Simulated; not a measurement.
Calculated with an electronic-structure code: LuAu, relaxation

The command:

```bash
dft run input.yaml --threads 2 --pin off --max-ram 2560MiB --backend cpu --events-out ev --progress --plain --runs-dir out
```

input.yaml:

```yaml
crystal:
  lattice:
    - [3.396258, 0.0, 0.0]
    - [0.0, 3.396258, 0.0]
    - [0.0, 0.0, 3.396258]
  atoms:
    - { symbol: Au, position: [0.0, 0.0, 0.0] }
    - { symbol: Lu, position: [0.5, 0.5, 0.5] }
  symmetry: { tolerance: 0.0003 }
kpoints:
  mp_grid: { grid: [10, 10, 10], shift: [0, 0, 0] }
magnetization:
  spin_polarized: false
scf:
  occupations: { method: methfessel_paxton, width: 0.058 }
  lower_state_search: "off"
hamiltonian:
  pseudopotentials: { kind: paw }
  xc: r2scan
basis:
  ecutwfc: 500
  fft_grid_basis: typed
relax:
  max_steps: 60
  cell: { p_target: 0.0 }
  f_tol: 0.03
output:
  forces: true
  stress: true
  eigenvalues: true
  bader: true
  populations: true
  elf: true
  write_potential: true
  volumetric_format: npy
  dos:
    e_range: [-12, 8]
    de: 0.05
    projected: { site_lists: { Au: [Au], Lu: [Lu] } }
  write_density: true
checkpoint:
  read: saved_state
```

Origin of the cell: a known structure type with other elements, at an estimated volume, so it need not be a known compound.

The saved state is a converged single point of the same cell.

Steps («new basis» is an SCF on plane waves selected anew at the same cell):

| step | ΔF (meV/atom) | max force component (eV/Å) | P (GPa) | volume (Å³) | SCF iterations | step was |
| --- | --- | --- | --- | --- | --- | --- |
| 1 | 0.0 | 0.000 | 12.42 | 39.17 | 6 | accepted |
| 2 | -51.8 | 0.000 | -4.58 | 45.19 | 9 | accepted |
| 3 | -67.6 | 0.000 | -0.79 | 43.39 | 8 | accepted |
| 4 | -68.0 | 0.000 | -0.03 | 43.08 | 7 | accepted |
| 5 | -69.0 | 0.000 | -0.01 | 43.08 | 10 | new basis |

Before:

Space group Pm-3m (No. 221); the run's cell has a = 3.396 Å, b = 3.396 Å, c = 3.396 Å, α = 90.00°, β = 90.00°, γ = 90.00°. Shortest distances: Au–Lu 2.94 Å, Au–Au 3.40 Å, Lu–Lu 3.40 Å.

After:

Space group Pm-3m (No. 221); the run's cell has a = 3.505 Å, b = 3.505 Å, c = 3.505 Å, α = 90.00°, β = 90.00°, γ = 90.00°. Shortest distances: Au–Lu 3.04 Å, Au–Au 3.51 Å, Lu–Lu 3.51 Å.

```xyz
2
Lattice="3.5055 0.0000 0.0000 0.0000 3.5055 0.0000 0.0000 0.0000 3.5055" Properties=species:S:1:pos:R:3 pbc="T T T"
Au    0.0000    0.0000    0.0000
Lu    1.7527    1.7527    1.7527
```

| Property | Result |
| --- | --- |
| Free energy lowered by | 69.0 meV/atom |
| Volume change | 9.96 % |
| Final pressure | -0.01 GPa |
| Relaxation steps listed | 5 |
| Gap on the mesh | none (metal) |

Caveats: no spin-orbit coupling, though heavy elements are present; the relaxation held the start's symmetry, so the end may be a saddle point.

It ran for 64 s of wall time on 2 CPU thread(s) of a shared host, from a saved density.
